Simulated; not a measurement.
Computed with DFT PBE, scalar-relativistic, plane waves, PAW. All cells share a 420 eV cutoff and Γ-centred k meshes spaced about 0.3 Å⁻¹ or finer (0.25 for metals, 2π included). Collinear spin where magnetic atoms keep a moment.

Temperature and zero-point effects are left out.

Compare these two cells of NiO5, each relaxed at this level.

A. (ferromagnetic moments up to 1.0 μB)

```
CELL_PARAMETERS angstrom
1.75330 -4.94688 0.00000
1.75330 4.94688 0.00000
0.00000 0.00000 3.97019
ATOMIC_POSITIONS crystal
Ni 0.50000 0.50000 0.00000
O 0.67616 0.32384 0.34314
O 0.32384 0.67616 0.34314
O 0.32384 0.67616 0.65686
O 0.67616 0.32384 0.65686
O 0.00000 0.00000 0.00000
```

B. (opposed moments up to 0.6 μB)

```
CELL_PARAMETERS angstrom
-1.80112 3.53899 4.22522
1.80112 -3.53899 4.22522
1.80112 3.53899 -4.22522
ATOMIC_POSITIONS crystal
Ni 0.00000 0.00000 0.00000
O 0.33880 0.07613 0.26267
O 0.18654 0.92387 0.26267
O 0.66120 0.92387 0.73733
O 0.81346 0.07613 0.73733
O 0.00000 0.50000 0.50000
```

Task: Which would you expect to be lower, and how large is the difference?

Result: A is lower, by 127 meV/atom. A has space group Cmmm (No. 65), 11.5 Å³/atom and no gap on its mesh; B has space group Immm (No. 71), 18.0 Å³/atom and no gap. A and B both hold O–O pairs. Their magnetic states differ too, which can make part of the margin. In A, around Ni lie 2 O at 1.75 Å and 4 O at 2.21 Å; O on a site of symmetry m has 1 O at 1.25 Å and 1 Ni at 2.21 Å; O on a site of symmetry mmm is surrounded by 2 Ni at 1.75 Å. In B, Ni is surrounded by 2 O at 1.80 Å and 4 O at 1.97 Å; O on a site of symmetry m is surrounded by 1 O at 1.29 Å and 1 Ni at 1.97 Å; around O on a site of symmetry mmm lie 2 Ni at 1.80 Å. Both come from trial cells of a structure search.

Weakly bound directions are ill-defined at this level, which has no dispersion term (Cmmm, Immm), and this can change margins and order among such cells. No Hubbard U is applied to the open shell of Ni. The magnetic state reached may not be the lowest. In such compounds a missing gap is often an artefact of a semilocal functional without U, since the open shell pins the Fermi level. Cells relaxed within their symmetry can be saddle points. Some candidate types were left out of the draw beforehand, so a known form may be missing.

Time and hardware: of two of the runs behind this (PBE cell relaxation; inputs of 6 atoms), the shorter took 3.8 min of wall time and the longer 10 min, on one thread of Intel Xeon 6975P-C (Granite Rapids). Launch command: `dft run input.yaml --threads 1 --pin off --max-ram 2560MiB --backend cpu --events-out ev --progress --plain --runs-dir out`. The hosts were shared, and the program was a development build.
